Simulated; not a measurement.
Level of theory: DFT PBE, scalar-relativistic, plane waves, PAW. All cells share a 420 eV cutoff and Γ-centred k meshes spaced at most about 0.3 Å⁻¹ (2π included). No spin polarisation.

All energies are static (0 K, no zero-point motion).

Two forms of La2SnO5 were relaxed alike.

A.

```xyz
16
Lattice="2.1323 -6.0188 0.0000 2.1323 6.0188 0.0000 0.0000 0.0000 11.1805" Properties=species:S:1:pos:R:3 pbc="T T T"
La    2.1323    4.3485    6.4038
La    2.1323    4.3485   10.3670
La    2.1323   -4.3485    0.8136
La    2.1323   -4.3485    4.7767
Sn    2.1323   -3.9905    8.3854
Sn    2.1323    3.9905    2.7951
O     2.1323   -5.4263    6.9214
O     2.1323   -5.4263    9.8494
O     2.1323   -2.6224   10.0651
O     2.1323   -2.6224    6.7057
O     2.1323    5.4263    1.3311
O     2.1323    5.4263    4.2592
O     2.1323    2.6224    1.1155
O     2.1323    2.6224    4.4748
O     2.1323   -2.6257    2.7951
O     2.1323    2.6257    8.3854
```

B.

```xyz
16
Lattice="6.6587 0.0000 0.0000 0.0000 9.7802 0.0000 0.0000 0.0000 3.4160" Properties=species:S:1:pos:R:3 pbc="T T T"
La    3.7057    8.1377    1.7080
La    2.9530    1.6425    1.7080
La    6.2823    3.2476    1.7080
La    0.3764    6.5326    1.7080
Sn    0.0000    0.0000    0.0000
Sn    3.3294    4.8901    0.0000
O     5.5319    0.7355    1.7080
O     1.1268    9.0447    1.7080
O     0.9819    1.8594    0.0000
O     5.6768    7.9208    0.0000
O     3.3294    0.0000    0.0000
O     4.4562    5.6257    1.7080
O     2.2025    4.1546    1.7080
O     2.3475    6.7495    0.0000
O     4.3112    3.0307    0.0000
O     0.0000    4.8901    0.0000
```

Question: Which is lower in energy, and by how much?

Answer: B is lower, by 20 meV/atom. A has space group Cmcm (No. 63), 17.9 Å³/atom and a gap of 2.85 eV on its mesh; B has space group Pbam (No. 55), 13.9 Å³/atom and a gap of 2.11 eV. Counting O atoms around La and Sn (those within 1.25 times the shortest such distance or 1.15 times the sum of covalent radii, 1.27 where that leaves under three; a plus sign parts nearer from farther groups), A has La 6, Sn 6 and B has La 8+1, Sn 6. The denser one is the lower, and pressure would at first widen the difference. In A, around La lie 4 O at 2.32–2.40 Å, 2 O at 2.59–2.63 Å, 3 Sn at 3.63–3.72 Å and 3 La at 3.72–3.79 Å; around Sn lie 6 O at 2.05–2.21 Å and 6 La at 3.63–3.72 Å; O on a site of symmetry m has 1 Sn at 2.05 Å, 2 La at 2.32–2.40 Å and 3 O at 2.81–2.93 Å; 2 more sites not described. In B, La has 2 O at 2.40 Å, 6 O at 2.59–2.73 Å, 1 O at 3.00 Å, 3 La at 3.37–3.42 Å, 4 Sn at 3.69–3.79 Å and 2 La at 3.70 Å; Sn is surrounded by 6 O at 2.10–2.17 Å, 2 O at 3.33 Å, 2 Sn at 3.42 Å and 8 La at 3.69–3.79 Å; around O on a site of symmetry m lie 2 Sn at 2.17 Å, 2 La at 2.62–2.73 Å, 1 O at 2.69 Å, 4 O at 2.88–2.94 Å, 1 La at 3.00 Å and 4 O at 3.11 Å; 2 more sites not described. Both come from invented guesses.

Kohn–Sham gaps at this level usually fall short of measured ones. Cells relaxed within their symmetry can be saddle points.
